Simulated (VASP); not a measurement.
# GaP (an interface model) in VASP: single point with LDA

Aim: the single point of GaP (an interface model) with LDA.

Program: VASP 6.6.1. These are calculated values, not measurements. Logs are shortened: lines on timing, memory, paths and dates and some standing lists are left out, and cuts for length are marked.

### Step 1. The crystal as given

The cell holds a interface, 16 atoms: a = 3.812 Å, b = 3.812 Å, c = 24.902 Å, α = 90.00°, β = 90.00°, γ = 120.00°.

The cell was built by a generator and needn't be a form met in nature.

### Step 2. Single point, LDA

INCAR reads:

```
PREC     = Accurate       # precision mode
ENCUT    = 520            # plane-wave cutoff, eV
EDIFF    = 1E-6           # SCF threshold, eV
ISMEAR   = 0              # smearing method
SIGMA    = 0.03           # smearing width, eV
LREAL    = Auto         
LASPH    = True           # aspherical terms in the spheres
NELM     = 100            # most SCF steps
ALGO     = Fast           # electronic algorithm
ISIF     = 2              # what is computed and relaxed
LWAVE    = False          # write WAVECAR
LCHARG   = False          # write CHGCAR
GGA      = CA             # functional
NBANDS   = 86             # bands
```

KPOINTS reads:

```
Automatic mesh
0
Gamma
  6 6 2
```

POSCAR reads:

```
GaP
1.0
    3.8123438916      0.0000000000      0.0000000000
   -1.9061718962      3.3015866986      0.0000000000
    0.0000000000      0.0000000000     24.9021292110
Ga P
8 8
Direct
    0.0000000000      0.0000000000      0.0000000000
    0.3333330000      0.6666670000      0.1249999652
    0.6666670000      0.3333330000      0.2499999702
    0.0000000000      0.0000000000      0.3749999353
    0.3333330000      0.6666670000      0.4999999403
    0.6666670000      0.3333330000      0.6249999055
    0.0000000000      0.0000000000      0.7499999105
    0.3333330000      0.6666670000      0.8749998756
    0.0000000000      0.0000000000      0.0937499838
    0.3333330000      0.6666670000      0.2187499888
    0.6666670000      0.3333330000      0.3437499540
    0.0000000000      0.0000000000      0.4687499192
    0.3333330000      0.6666670000      0.5937499241
    0.6666670000      0.3333330000      0.7187498893
    0.0000000000      0.0000000000      0.8437498943
    0.3333330000      0.6666670000      0.9687498595
```

Potentials or basis: VASP PAW LDA potentials, release 64 (Ga_d, P).

Run with:

```bash
> cat potpaw_LDA.64/Ga_d/POTCAR potpaw_LDA.64/P/POTCAR > POTCAR
> mpirun -np 1 vasp_std > vasp.out
```

OUTCAR:

```text
PREC = Accurate
   ENCUT = 520
   EDIFF = 1E-6
   ISMEAR = 0
   LREAL = Auto
   LASPH = True
   NELM = 100
   ISIF = 2
   GGA = CA

 ion  position               nearest neighbor table
   1  0.000  0.000  0.000-  16 2.33   9 2.33  16 2.33  16 2.33
   2  0.333  0.667  0.125-   9 2.33  10 2.33   9 2.33   9 2.33
   3  0.667  0.333  0.250-  10 2.33  10 2.33  11 2.33  10 2.33
   4  0.000  0.000  0.375-  11 2.33  12 2.33  11 2.33  11 2.33
   5  0.333  0.667  0.500-  12 2.33  13 2.33  12 2.33  12 2.33
   6  0.667  0.333  0.625-  13 2.33  13 2.33  14 2.33  13 2.33
[... 8 lines left out ...]
  15  0.000  0.000  0.844-   8 2.33   7 2.33   8 2.33   8 2.33
  16  0.333  0.667  0.969-   1 2.33   8 2.33   1 2.33   1 2.33

  LATTYP: Found a hexagonal cell.
 ALAT       =     3.8123438916
 C/A-ratio  =     6.5319734838

  Lattice vectors:

 A1 = (   3.8123438916,   0.0000000000,   0.0000000000)
 A2 = (  -1.9061718962,   3.3015866986,   0.0000000000)
 A3 = (   0.0000000000,   0.0000000000,  24.9021292110)

Analysis of symmetry for initial positions (statically):
=====================================================================
 Subroutine PRICEL returns:
 Original cell was already a primitive cell.

 Routine SETGRP: Setting up the symmetry group for a
 hexagonal supercell.

 Subroutine GETGRP returns: Found  6 space group operations
 (whereof  6 operations were pure point group operations)
 out of a pool of 24 trial point group operations.

The static configuration has the point symmetry C_3v.

Analysis of symmetry for dynamics (positions and initial velocities):
=====================================================================
 Subroutine PRICEL returns:
 Original cell was already a primitive cell.

 Routine SETGRP: Setting up the symmetry group for a
 hexagonal supercell.

 Subroutine GETGRP returns: Found  6 space group operations
 (whereof  6 operations were pure point group operations)
 out of a pool of 24 trial point group operations.

The dynamic configuration has the point symmetry C_3v.

 Subroutine INISYM returns: Found  6 space group operations
 (whereof  6 operations are pure point group operations),
 and found     1 'primitive' translations

----------------------------------------------------------------------------------------

                                     Primitive cell

  volume of cell :     313.4377

  direct lattice vectors                    reciprocal lattice vectors
     3.812343892  0.000000000  0.000000000     0.262305822  0.151442331  0.000000000
    -1.906171896  3.301586699  0.000000000     0.000000000  0.302884671  0.000000000
     0.000000000  0.000000000 24.902129211     0.000000000  0.000000000  0.040157209

  length of vectors
     3.812343892  3.812343902 24.902129211     0.302884672  0.302884671  0.040157209

  position of ions in fractional coordinates (direct lattice)
     0.000000000  0.000000000  0.000000000
     0.333333000  0.666667000  0.124999965
     0.666667000  0.333333000  0.249999970
     0.000000000  0.000000000  0.374999935
     0.333333000  0.666667000  0.499999940
     0.666667000  0.333333000  0.624999905
[... 8 lines left out ...]
     0.000000000  0.000000000  0.843749894
     0.333333000  0.666667000  0.968749860

  ion indices of the primitive-cell ions
   primitive index   ion index
                 1           1
                 2           2
                 3           3
                 4           4
                 5           5
                 6           6
[... 8 lines left out ...]
                15          15
                16          16

----------------------------------------------------------------------------------------

 KPOINTS: Automatic mesh

Automatic generation of k-mesh.
 Grid dimensions read from file:
 generate k-points for:    6    6    2

 Generating k-lattice:

  Cartesian coordinates                     Fractional coordinates (reciprocal lattice)
     0.043717637  0.025240389  0.000000000     0.166666667 -0.000000000  0.000000000
     0.000000000  0.050480778  0.000000000     0.000000000  0.166666667  0.000000000
     0.000000000  0.000000000  0.020078604     0.000000000  0.000000000  0.500000000

  Length of vectors
     0.050480779  0.050480778  0.020078604

  Shift w.r.t. Gamma in fractional coordinates (k-lattice)
     0.000000000  0.000000000  0.000000000

 Subroutine IBZKPT returns following result:
 ===========================================

 Found     14 irreducible k-points:

 Following reciprocal coordinates:
            Coordinates               Weight
  0.000000  0.000000  0.000000      1.000000
  0.166667  0.000000  0.000000      6.000000
  0.333333  0.000000  0.000000      6.000000
  0.500000  0.000000  0.000000      3.000000
  0.166667  0.166667  0.000000      6.000000
  0.333333  0.166667  0.000000     12.000000
  0.333333  0.333333  0.000000      2.000000
  0.000000  0.000000  0.500000      1.000000
  0.166667  0.000000  0.500000      6.000000
  0.333333  0.000000  0.500000      6.000000
  0.500000  0.000000  0.500000      3.000000
  0.166667  0.166667  0.500000      6.000000
  0.333333  0.166667  0.500000     12.000000
  0.333333  0.333333  0.500000      2.000000
   k-points           NKPTS =     14   k-points in BZ     NKDIM =     14   number of bands    NBANDS=     86
   number of dos      NEDOS =    301   number of ions     NIONS =     16
   total plane-waves  NPLWV = 150528
   dimension x,y,z NGX =    28 NGY =   28 NGZ =  192
   dimension x,y,z NGXF=    56 NGYF=   56 NGZF=  384
   ions per type =               8   8
   NGX,Y,Z   is equivalent  to a cutoff of  12.21, 12.21, 12.82 a.u.
   NGXF,Y,Z  is equivalent  to a cutoff of  24.42, 24.42, 25.64 a.u.
 SYSTEM =  unknown system
   PREC   = accura    normal or accurate (medium, high low for compatibility)
   ISTART =      0    job   : 0-new  1-cont  2-samecut
   ICHARG =      2    charge: 1-file 2-atom 10-const
   ISPIN  =      1    spin polarized calculation?
   LNONCOLLINEAR =      F non collinear calculations
   LSORBIT =      F    spin-orbit coupling
   LASPH  =      T    aspherical Exc in radial PAW
   ENCUT  =  520.0 eV  38.22 Ry    6.18 a.u.   7.09  7.09 46.30*2*pi/ulx,y,z
   NELM   =    100;   NELMIN=  2; NELMDL= -5     # of ELM steps
   EDIFF  = 0.1E-05   stopping-criterion for ELM
   LREAL  =      T    real-space projection
   EDIFFG = 0.1E-04   stopping-criterion for IOM
   NSW    =      0    number of steps for IOM
   IBRION =     -1    ionic relax: 0-MD 1-quasi-New 2-CG
   NFREE  =      0    steps in history (QN), initial steepest desc. (CG)
   ISIF   =      2    stress and relaxation
   ISYM   =      2    0-nonsym 1-usesym 2-fastsym
   POTIM  = 0.5000    time-step for ionic-motion
   TEBEG  =    0.0;   TEEND  =   0.0 temperature during run
   PSTRESS=    0.0 pullay stress
   NELECT =     144.0000    total number of electrons
   NUPDOWN=      -1.0000    fix difference up-down
   EMIN   =  10.00;   EMAX   =-10.00  energy-range for DOS
   EFERMI =   0.00;   METHOD = LEGACY
   ISMEAR =     0;   SIGMA  =   0.03  broadening in eV -4-tet -1-fermi 0-gaus
   EFERMI_NEDOS =   21; number of points for ismear=-14 and -15
   IALGO  =     68    algorithm
   IMIX   =      4    mixing-type and parameters
     AMIX     =   0.40;   BMIX     =  1.00
     AMIX_MAG =   1.60;   BMIX_MAG =  1.00
  volume/ion in A,a.u.               =      19.59       132.20
  Fermi-wavevector in a.u.,A,eV,Ry     =   1.263219  2.387137 21.711112  1.595722
  Thomas-Fermi vector in A             =   2.396587
   LORBIT       =      0    0 simple, 1 ext, 2 COOP (PROOUT), +10 PAW based schemes
   GGA     = CA    functional components
   LHFCALC =     F    Hartree Fock is set to
   AEXX    =    0.0000 exact exchange contribution
   IVDW    =     0    specifies the selected vdW correction
   LEPSILON=     F    determine dielectric tensor
   LRPA    =     F    only Hartree local field effects (RPA)
 non-spin polarized calculation
 RMM-DIIS sequential band-by-band and
 Gauss-broadening in eV      SIGMA  =   0.03
  energy-cutoff  :      520.00
  volume of cell :      313.44
 maximum number of plane-waves:      8481
   NGX = 15   NGY = 15   NGZ = 93

 number of electron     143.9999986 magnetization

 Free energy of the ion-electron system (eV)
  ---------------------------------------------------
  ext. energy  EPLUGINS =         0.00000000
  ---------------------------------------------------
  free energy    TOTEN  =       -83.53114501 eV

  energy without entropy =      -83.53114501  energy(sigma->0) =      -83.53114501

 E-fermi :   5.0675     XC(G=0): -10.3085

 val. band max:        4.8760639377   @ k =   0.0000   0.0000   0.0000
 cond. band min:       6.2516001575   @ k =   0.5000   0.0000   0.5000
 fundamental gap:      1.3755362198
 Fermi energy:         5.0675284449

 k-point     1 :       0.0000    0.0000    0.0000
  band No.  band energies     occupation
      1     -10.0100      2.00000
      2      -9.9977      2.00000
      3      -9.9929      2.00000
      4      -9.9670      2.00000
      5      -9.9663      2.00000
      6      -9.9366      2.00000
[... 76 lines left out ...]
     83       8.7697      0.00000
     84       8.8795      0.00000

 k-point     2 :       0.1667    0.0000    0.0000
  band No.  band energies     occupation
      1     -10.0153      2.00000
      2     -10.0049      2.00000
      3      -9.9989      2.00000
      4      -9.9843      2.00000
      5      -9.9781      2.00000
      6      -9.9595      2.00000
[... 1033 lines left out ...]
     83       8.9414      0.00000
     84       9.1100      0.00000

 k-point    14 :       0.3333    0.3333    0.5000
  band No.  band energies     occupation
      1     -10.0237      2.00000
      2     -10.0233      2.00000
      3     -10.0204      2.00000
      4     -10.0189      2.00000
      5     -10.0160      2.00000
      6     -10.0134      2.00000
[... 76 lines left out ...]
     83      10.3193      0.00000
     84      10.3870      0.00000
 [bands above 84 left out]

------------------------ aborting loop because EDIFF is reached ----------------------------------------

  FORCE on cell =-STRESS in cart. coord.  units (eV):
  Direction    XX          YY          ZZ          XY          YZ          ZX
  --------------------------------------------------------------------------------------
  -------------------------------------------------------------------------------------
  Total        0.0165411      0.0165411      0.4912571      0.0000000      0.0000000      0.0000000
  in kB        0.0845517      0.0845517      2.5111240      0.0000000      0.0000000      0.0000000
  external PRESSURE =       0.8934092 kB  Pullay stress =       0.0000000 kB

 VOLUME and BASIS-vectors are now :
 -----------------------------------------------------------------------------
  energy-cutoff  :      520.00
  volume of cell :      313.44
      direct lattice vectors                 reciprocal lattice vectors
     3.812343892  0.000000000  0.000000000     0.262305822  0.151442331  0.000000000
    -1.906171896  3.301586699  0.000000000     0.000000000  0.302884671  0.000000000
     0.000000000  0.000000000 24.902129211     0.000000000  0.000000000  0.040157209

 POSITION                                       TOTAL-FORCE (eV/Angst)
 -----------------------------------------------------------------------------------
      0.00000      0.00000      0.00000         0.000000     -0.000000     -0.021098
     -0.00000      2.20106      3.11277         0.000000     -0.000000      0.037081
      1.90617      1.10053      6.22553         0.000000     -0.000000      0.000430
      0.00000      0.00000      9.33830        -0.000000     -0.000000      0.003229
     -0.00000      2.20106     12.45106        -0.000000      0.000000      0.001725
      1.90617      1.10053     15.56383        -0.000000      0.000000      0.002787
[... 8 lines left out ...]
      0.00000      0.00000     21.01117         0.000000     -0.000000     -0.057885
     -0.00000      2.20106     24.12393        -0.000000     -0.000000      0.030052
 -----------------------------------------------------------------------------------
    total drift:                                0.000992     -0.000572      0.006505

  FREE ENERGIE OF THE ION-ELECTRON SYSTEM (eV)
  ---------------------------------------------------
  free  energy   TOTEN  =       -83.5311450140 eV

  energy  without entropy=      -83.5311450140  energy(sigma->0) =      -83.53114501
```

Run time: 19 min. Hardware: 1 thread of Intel Xeon Platinum 8375C at 2.90GHz (Ice Lake), shared host; peak memory 0.42 GiB.

What came out:

| Property | Result |
| --- | --- |
| Free energy | -83.5311 eV |
| Pressure | 0.1 GPa |
| Largest force | 0.070 eV/Å |
| Band gap on the k mesh | 1.38 eV, indirect (least direct gap 1.43 eV) |

Forces on the atoms (eV/Å):
```
Ga   0.000  0.000 -0.021
Ga   0.000  0.000  0.037
Ga   0.000  0.000  0.000
Ga   0.000  0.000  0.003
Ga   0.000  0.000  0.002
Ga   0.000  0.000  0.003
Ga   0.000  0.000  0.008
Ga   0.000  0.000 -0.054
P    0.000  0.000  0.070
P    0.000  0.000 -0.011
P    0.000  0.000 -0.003
P    0.000  0.000 -0.003
P    0.000  0.000 -0.002
P    0.000  0.000 -0.001
P    0.000  0.000 -0.058
P    0.000  0.000  0.030
```

Stress tensor (GPa, compression positive):
```
0.01 0.00 0.00
0.00 0.01 0.00
0.00 0.00 0.25
```

Levels at points of the mesh, in eV from the valence-band top:
```tsv
k point	band 70	band 71	band 72	band 73	band 74	band 75
(0.00, 0.00, 0.00)	-0.04	0.00	0.00	1.43	1.66	1.72
(0.50, 0.00, 0.00)	-1.53	-1.49	-1.20	1.38	1.58	1.62
(0.00, 0.00, 0.50)	-0.09	-0.05	-0.05	1.43	1.62	1.84
(0.50, 0.00, 0.50)	-1.36	-1.30	-1.29	1.38	1.47	1.56
```
